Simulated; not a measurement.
**Polymorphs of Cd2Se3**

These are results of DFT PBE, scalar-relativistic, plane waves, PAW, not measurements. Settings: cutoff 420 eV, Γ-centred meshes spaced at most about 0.3 Å⁻¹, and about 0.25 Å⁻¹ or finer for metals (2π included), Gaussian smearing. No spin polarisation.

The zero of energy is the elements' standard structures at the same level; no fitted shifts are applied.

All energies are static (0 K, no zero-point motion). Only the structures computed here compete, so a lower one can exist. No dispersion correction is applied, so the spacing and binding between layers, chains or molecules are poorly described (P-3m1), and this can change margins and order among such cells. The reference form of Se is held partly by dispersion forces, which this level lacks.

Invented guesses were relaxed alike, and ends that match in structure were merged. ΔE counts from the first row. Coordination counts Se atoms around Cd (those within 1.25 times the shortest such distance or 1.15 times the sum of covalent radii; the shortest distance is added where it is long for a bond; a slash parts the counts of unlike sites). The ends were matched against large subsets of the Crystallography Open Database and the Materials Project, so a missing match doesn't prove that a structure is unreported.

```json
{"#": "1", "reached from": "Tb2O3 type (P-3m1)", "type and space group": "P-3m1 (No. 164)", "atoms": "5", "Å³/atom": "24.3", "coordination": "Cd 6", "ΔE (meV/atom)": "0", "gap on mesh (eV)": "0.00", "in databases": "no match"}
{"#": "2", "reached from": "random cell", "type and space group": "P4/mmm (No. 123)", "atoms": "5", "Å³/atom": "34.4", "coordination": "Cd 2/8 from 3.9 Å", "ΔE (meV/atom)": "530", "gap on mesh (eV)": "0.00", "in databases": "no match"}
{"#": "3", "reached from": "Tl2F3 type (Pm-3m)", "type and space group": "Pm-3m (No. 221)", "atoms": "5", "Å³/atom": "28.7", "coordination": "Cd 6/12 from 3.7 Å", "ΔE (meV/atom)": "616", "gap on mesh (eV)": "0.00", "in databases": "no match"}
```

The lowest: Space group P-3m1 (No. 164), trigonal, a = 4.003 Å, c = 8.750 Å. Cd has 6 Se at 2.75–2.88 Å; Se on a site of symmetry 3m has 3 Cd at 2.75 Å; around Se on a site of symmetry -3m lie 6 Cd at 2.88 Å. Its energy over the elements is −0.17 eV/atom. Whether it is stable depends on the other phases of the system, which aren't compared here. An observed structure of this formula, if there is one, may be missing.

```
Cd Se
1.0
     4.00277    0.00000    0.00000
    -2.00138    3.46650    0.00000
     0.00000    0.00000    8.74997
Cd Se
2 3
Direct
  0.66667 0.33333 0.80272
  0.33333 0.66667 0.19728
  0.66667 0.33333 0.36813
  0.33333 0.66667 0.63187
  0.00000 0.00000 0.00000
```

The second: Space group P4/mmm (No. 123), tetragonal, a = 4.139 Å, c = 10.030 Å. Around Cd on its first site lie 2 Se at 2.63 Å and 4 Cd at 2.93 Å; around Cd on its second site lie 4 Cd at 2.93 Å; around Se on a site of symmetry 4/mmm lie 2 Se at 2.38 Å; Se on a site of symmetry 4mm is surrounded by 1 Se at 2.38 Å and 1 Cd at 2.63 Å. Counting Se atoms around Cd, the first has Cd 6 and the second has Cd 2/8 from 3.9 Å. The second holds Se–Se units of three or more atoms (shortest 2.38 Å); in the first the shortest Se–Se distance is 3.27 Å. Cells relaxed within their symmetry can be saddle points.

```yaml
crystal:
  lattice:
    - [4.13889, 0.00000, 0.00000]
    - [0.00000, 4.13889, 0.00000]
    - [0.00000, 0.00000, 10.02996]
  atoms:
    - { symbol: Cd, position: [0.00000, 0.00000, 0.50000] }
    - { symbol: Cd, position: [0.50000, 0.50000, 0.50000] }
    - { symbol: Se, position: [0.00000, 0.00000, 0.00000] }
    - { symbol: Se, position: [0.00000, 0.00000, 0.23761] }
    - { symbol: Se, position: [0.00000, 0.00000, 0.76239] }
```

Some structure types and database cells were kept out of the candidates from the start, so a known form may be missing.
